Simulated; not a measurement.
Al3GaN4: a bulk modulus from differences

The cell was found from a structure generator's guess, not taken from experiment.

Method: DFT PBE, scalar-relativistic, plane waves, PAW. The final run on the 8-atom cell used 420 eV, a Γ-centred 12×12×4 mesh, 0.02 eV smearing and no spin polarisation.

```xyz
8
Lattice="3.1513 0.0000 0.0000 -1.5756 2.7291 0.0000 0.0000 0.0000 10.1617" Properties=species:S:1:pos:R:3 pbc="T T T"
Al    1.5756    0.9097    0.0225
Al    1.5756    0.9097    5.0273
Al    0.0000    0.0000    2.5268
Ga    0.0000    0.0000    7.6151
N     1.5756    0.9097    1.9350
N     1.5756    0.9097    6.9390
N     0.0000    0.0000    4.4381
N     0.0000    0.0000    9.6027
```

The cell was set to several volumes, with shape and atoms relaxed at each where symmetry leaves them free. Pressure is positive in compression, and energies count from the lowest row.

| row | V (Å³/atom) | P (GPa) | ΔE (meV/atom) | gap on mesh (eV) |
| --- | --- | --- | --- | --- |
| 1 | 9.613 | 31.03 | 114.3 | 4.11 |
| 2 | 9.941 | 21.44 | 60.9 | 3.86 |
| 3 | 10.269 | ? | ? | ? |
| 4 | 10.596 | 6.10 | 6.1 | 3.39 |
| 5 | 10.924 | 0.01 | 0.0 | 3.17 |
| 6 | 11.252 | -5.23 | 5.5 | 2.95 |
| 7 | 11.579 | -9.74 | 20.9 | 2.75 |
| 8 | 12.016 | -14.77 | 54.5 | 2.49 |

Question: Find B = −V·ΔP/ΔV from rows 4 and 6 and from rows 1 and 2, and from the two its slope B′ and its value B0 at zero pressure.

Answer: Rows 4 and 6 give −(10.596 + 11.252)/2 × (-5.23 − (6.10))/(11.252 − 10.596) = 188.7 GPa at a mean pressure of 0.43 GPa. Rows 1 and 2 give −(9.613 + 9.941)/2 × (21.44 − (31.03))/(9.941 − 9.613) = 285.9 GPa at a mean pressure of 26.23 GPa. So B′ = (285.9 − 188.7)/(26.23 − (0.43)) = 3.77 and B0 = 188.7 − 3.77 × (0.43) = 187.1 GPa. A third-order Birch–Murnaghan fit to all the energies gives B0 = 187.9 GPa and B′ = 4.0.

Question: Estimate the pressure and energy of row 3.

Answer: From row 5, V0 = 10.924 × (1 + (0.01)/187.1) = 10.925 Å³/atom. Murnaghan's form P = (B0/B′)·[(V0/V)^B′ − 1] gives (187.1/3.77) × [(10.925/10.269)^3.77 − 1] = 13.05 GPa; the computed pressure is 13.19 GPa, so the estimate is off by -0.14 GPa. The work of compression from row 4, with the mean of the two pressures, gives ΔE = 6.1 + (13.05 + 6.10)/2 × (10.596 − 10.269)/160.2 × 1000 = 25.6 meV/atom (1 eV/Å³ = 160.2 GPa); the computed value is 25.7 meV/atom.

Question: Fit the gap against pressure through the other rows and estimate it at the computed pressure of row 3.

Answer: Over the 7 rows the mean pressure is 4.1200 GPa and the mean gap is 3.246 eV. The sums of products of deviations are S_xx = 1681 and S_xy = 58.41, so the slope is 58.41/1681 = 0.03475 (r = 0.99, rms misfit 0.06 eV). At 13.19 GPa the line gives 3.246 + (0.03475) × (13.19 − 4.1200) = 3.56 eV. The computed value is 3.62 eV, so the line is off by -0.06 eV, less than the largest miss among the fitted rows (0.10 eV).

Kohn–Sham gaps at this level usually fall short of measured ones. All volumes keep the k mesh of the relaxed cell. Symmetry constrained the relaxation, so the result can be a saddle point.

The structure is a wurtzite-type stacking with one gallium layer for every three of aluminium, and it has the stiffness expected of a tetrahedral nitride with short, strong, polar covalent bonds. Stresses and energies give nearly the same modulus, 187.1 and 187.9 GPa, so the equation of state is internally consistent. Compression raises the resistance to further strain as the bonds move up their repulsive wall.

The gap widens with pressure in every row. In such nitrides the conduction-band edge is largely antibonding cation s–nitrogen s, and shorter bonds push it up relative to the nitrogen 2p valence top; that probably holds here too. The gap gains less per GPa at high pressure than under tension, largely because the stiffer crystal strains less. The straight line's miss at row 3 therefore reflects real curvature rather than scatter.

Both parent nitrides turn to rocksalt under sufficient pressure, and since only the tetrahedral phase was followed, the most compressed rows may describe a metastable crystal.

Wall times with 8 atoms in the input, where recorded: PBE cell relaxation, 9.6 s; PBE fixed-volume relaxation (7 runs), 12 to 19 s each. They ran on 4 threads of Arm Neoverse V2. Launch command: `dft run input.yaml --threads 4 --pin off --max-ram 8192MiB --backend cpu --events-out ev --progress --plain --runs-dir out`. Each time covers all that its run computed. The hosts were shared, so the times are rough. The program was a development build.
